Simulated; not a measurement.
# Structure search: one Mo2W candidate

These are results of DFT PBE, scalar-relativistic, plane waves, PAW, not measurements. Cutoff 420 eV, Gaussian smearing, Γ-centred meshes. Cell and atoms relax first on a coarse mesh, the cell is then made exact in the group found at 0.06 to 0.08 Å, and last on a converged mesh; the steps can't lower the symmetry of their start. No spin polarisation.

The guess for Mo2W was made by a generator: species swapped into a database cell of Ta2Se (P4/nmm, No. 129), with Mo on the Ta sites and W on the Se sites. Its size is a rough estimate.

```
CELL_PARAMETERS angstrom
3.21320 0.00000 0.00000
0.00000 3.21320 0.00000
0.00000 0.00000 9.36065
ATOMIC_POSITIONS crystal
Mo 0.50000 0.00000 0.75530
Mo 0.00000 0.50000 0.24470
Mo 0.50000 0.00000 0.07760
Mo 0.00000 0.50000 0.92240
W 0.50000 0.00000 0.36650
W 0.00000 0.50000 0.63350
```

Formation energies are uncorrected and refer to the elements' standard structures at the same level.

Problem. Where does the relaxation end?

Solution. The symmetry stays P4/nmm (No. 129). The volume per atom shrinks by 1.3 %, from 16.1 to 15.9 Å³. The shortest distance goes from 2.54 Å (Mo–W) to 2.74 Å (Mo–Mo). Conventional cell: a = 3.170 Å, c = 9.492 Å. Around Mo on its first site lie 4 Mo at 2.74 Å, 4 W at 2.74 Å, 5 Mo at 3.15–3.17 Å and 1 W at 3.18 Å; around Mo on its second site lie 8 Mo at 2.74 Å, 5 Mo at 3.15–3.17 Å and 1 W at 3.16 Å; W is surrounded by 4 Mo at 2.74 Å, 4 W at 2.75 Å, 2 Mo at 3.16–3.18 Å and 4 W at 3.17 Å.

```
CELL_PARAMETERS angstrom
3.16963 0.00000 0.00000
0.00000 3.16963 0.00000
0.00000 0.00000 9.49153
ATOMIC_POSITIONS crystal
Mo 0.50000 0.00000 0.75086
Mo 0.00000 0.50000 0.24914
Mo 0.50000 0.00000 0.08260
Mo 0.00000 0.50000 0.91740
W 0.50000 0.00000 0.41590
W 0.00000 0.50000 0.58410
```

Problem. Give its energy and gap.

Solution.

| Quantity | Value |
| --- | --- |
| Formation energy | 0.00 eV/atom |
| Gap on the 10×10×4 mesh of the 6-atom cell | 0 eV (a metal) |

The formation energy is too near zero to say whether this cell lies below the elements.

The last run used Gaussian smearing of 0.10 eV. The k mesh leaves some 4 meV/atom of noise in the energy of each metallic cell. Spin–orbit coupling, which can matter for W, is left out. A structure relaxed within its symmetry needn't be a true minimum.

Wall-clock times with 6 atoms in the input, where recorded: PBE single point, 30 s; PBE cell relaxation (2 runs), 56 s to 2.8 min each. They ran on one thread of Intel Xeon at 2.5 GHz (Skylake/Cascade Lake). Launch command: `dft run input.yaml --threads 1 --pin off --max-ram 2560MiB --backend cpu --events-out ev --progress --plain --runs-dir out`. This isn't a like-for-like benchmark. The hosts were shared, and the program was a development build.
